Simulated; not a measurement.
Theory: DFT PBE, scalar-relativistic, plane waves, PAW. Cutoff 420 eV, Γ-centred meshes of about 0.25 Å⁻¹ or finer for metals and 0.3 Å⁻¹ for insulators (2π included), Gaussian smearing. No spin polarisation.

Temperature and zero-point effects are left out.

Two forms of Hf2ScO2 were relaxed alike.

A.

```yaml
crystal:
  lattice:
    - [3.17199, 0.00000, 0.00000]
    - [-1.58599, 2.74702, 0.00000]
    - [0.00000, 0.00000, 7.94443]
  atoms:
    - { symbol: Hf, position: [0.66667, 0.33333, 0.34196] }
    - { symbol: Hf, position: [0.33333, 0.66667, 0.65804] }
    - { symbol: Sc, position: [0.00000, 0.00000, 0.00000] }
    - { symbol: O, position: [0.66667, 0.33333, 0.84874] }
    - { symbol: O, position: [0.33333, 0.66667, 0.15126] }
```

B.

```yaml
crystal:
  lattice:
    - [-1.62448, 2.19499, 4.93784]
    - [1.62448, -2.19499, 4.93784]
    - [1.62448, 2.19499, -4.93784]
  atoms:
    - { symbol: Hf, position: [0.67037, 0.67037, 0.00000] }
    - { symbol: Hf, position: [0.32963, 0.32963, 0.00000] }
    - { symbol: Sc, position: [0.00000, 0.00000, 0.00000] }
    - { symbol: O, position: [0.15567, 0.65567, 0.50000] }
    - { symbol: O, position: [0.84433, 0.34433, 0.50000] }
```

Question: Which would you expect to be lower, and how large is the difference?

Answer: A is lower, by 159 meV/atom. A has space group P-3m1 (No. 164), 13.8 Å³/atom and no gap on its mesh; B has space group Immm (No. 71), 14.1 Å³/atom and no gap. Counting O atoms around Hf and Sc (those within 1.25 times the shortest such distance or 1.15 times the sum of covalent radii, 1.27 where that leaves under three), A has Hf 3, Sc 6 and B has Hf 4, Sc 4. Both come from trial cells of a structure search, whose lowest cell (P6_3/mmc, 13.9 Å³/atom) lies 26 meV/atom below the lower of the two.

These runs have no spin–orbit coupling, which can matter for Hf. In P-3m1, Immm an odd number of electrons in the primitive cell allows no gap without spin; a larger cell or a magnetic state could open one. Trial moments fell under 0.15 μB along the way in P-3m1 and Immm; another start might hold them. Cells relaxed within their symmetry can be saddle points. Some candidate types were left out of the draw beforehand, so a known form may be missing.

Wall times, where recorded: PBE single point (2 runs, 5 atoms), 15 to 39 s each; PBE cell relaxation (3 runs, 5 to 10 atoms), 85 s to 8.2 min each. They ran on one thread of AMD EPYC 7R43 (Zen 3). Launch command: `dft run input.yaml --threads 1 --pin off --max-ram 2560MiB --backend cpu --events-out ev --progress --plain --runs-dir out`. Each time covers all that its run computed. The hosts were shared, and the program was a development build.
